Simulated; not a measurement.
**Ionic part of the dielectric constant of ZnS$_{2}$, mode by mode**

Theory: DFT PBE, scalar-relativistic, plane waves, PAW. Plane waves to 420 eV; Γ-centred k mesh 6×6×6; fixed occupations. No spin polarisation. Phonons by linear response, acoustic sum rule imposed.

Space group Pa-3 (No. 205), cubic, a = 5.999 Å. Zn is surrounded by 6 S at 2.54 Å; S is surrounded by 1 S at 2.09 Å and 3 Zn at 2.54 Å.

The structure comes from a proposed guess, relaxed at this level; another structure or a mixture of phases may lie lower.

The primitive cell has V = 215.92 Å³ and ε∞,xx = 8.596. Each polar mode adds Δε = (4.92064×10⁷/V)·S/ν² along x, with S its oscillator strength in e²/amu, ν in cm⁻¹ and V in Å³.

Q: From these modes, find each Δε and ε0,xx.
```csv
ν (cm⁻¹),S_xx (e²/amu)
68.49,0.00047
107.51,0.05777
149.56,0.8838
192.56,0.01788
239.25,0.06088
```

A:
| ν (cm⁻¹) | Δε |
| --- | --- |
| 68.49 | 0.02 |
| 107.51 | 1.14 |
| 149.56 | 9.00 |
| 192.56 | 0.11 |
| 239.25 | 0.24 |

The sum is 10.51, so ε0,xx = 19.11; the run's tensor has 19.11.

Q: Where do the longitudinal modes lie for a wave vector along x?

A: At 68.52, 109.64, 190.68, 212.47, 248.56 cm⁻¹. The Lyddane–Sachs–Teller product Π(ν_LO/ν_TO)² = 2.22 agrees with ε0/ε∞ = 2.22.

Run time: the PBE phonon run behind this took 5.3 min on 3 threads of AMD EPYC 7R43 (Zen 3), with a peak memory of 5.3 GiB. Command: `dft run input.yaml --threads 3 --pin off --max-ram 7680MiB --backend cpu --events-out ev --progress --plain --runs-dir out`. The host was shared with other jobs. The program was a development build.
